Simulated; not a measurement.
Input and command of a calculation (plane waves; scalar-relativistic PAW potentials unless the input names others):

```yaml
crystal:
  lattice:
    - [-2.6017425527, 2.6017425527, 5.2736243932]
    - [2.6017425527, -2.6017425527, 5.2736243932]
    - [2.6017425527, 2.6017425527, -5.2736243932]
  atoms:
    - { symbol: Cs, position: [0.75, 0.25, 0.5] }
    - { symbol: Cs, position: [0.25, 0.75, 0.5] }
    - { symbol: Pt, position: [0.0, 0.0, 0.0] }
    - { symbol: C, position: [0.4390796376, 0.4390796376, 0.0] }
    - { symbol: C, position: [0.5609203624, 0.5609203624, 0.0] }
basis:
  ecutwfc: "400 K"
kpoints:
  mp_grid: { grid: [10, 10, 10] }
hamiltonian:
  xc: pbe
scf:
  occupations: { method: gaussian, width: 0.1 }
  max_iter: 60
output:
  forces: true
  eigenvalues: true
  stress: true
```

```bash
dft run input.yaml --threads 1 --pin off --max-ram 2560MiB --backend cpu --events-out ev --progress --plain --runs-dir out
```

**Question.** Will this input run?

**Answer.** The program refuses it, because of a cutoff in the wrong unit (basis.ecutwfc: 420 → "400 K"). With the sound run's settings it is accepted.

Abridged log:
```
Error: inconsistent input (basis.ecutwfc, kpoints): the smallest per-k basis holds n_pw = 0 plane waves (k-point 1, counted from 0 among those solved) but the deck needs at least 23 band(s) per channel, and no run solves more bands than the smallest per-k basis has plane waves; raise basis.ecutwfc until the smallest per-k basis, which caps the automatic band count, holds at least 23 plane waves
```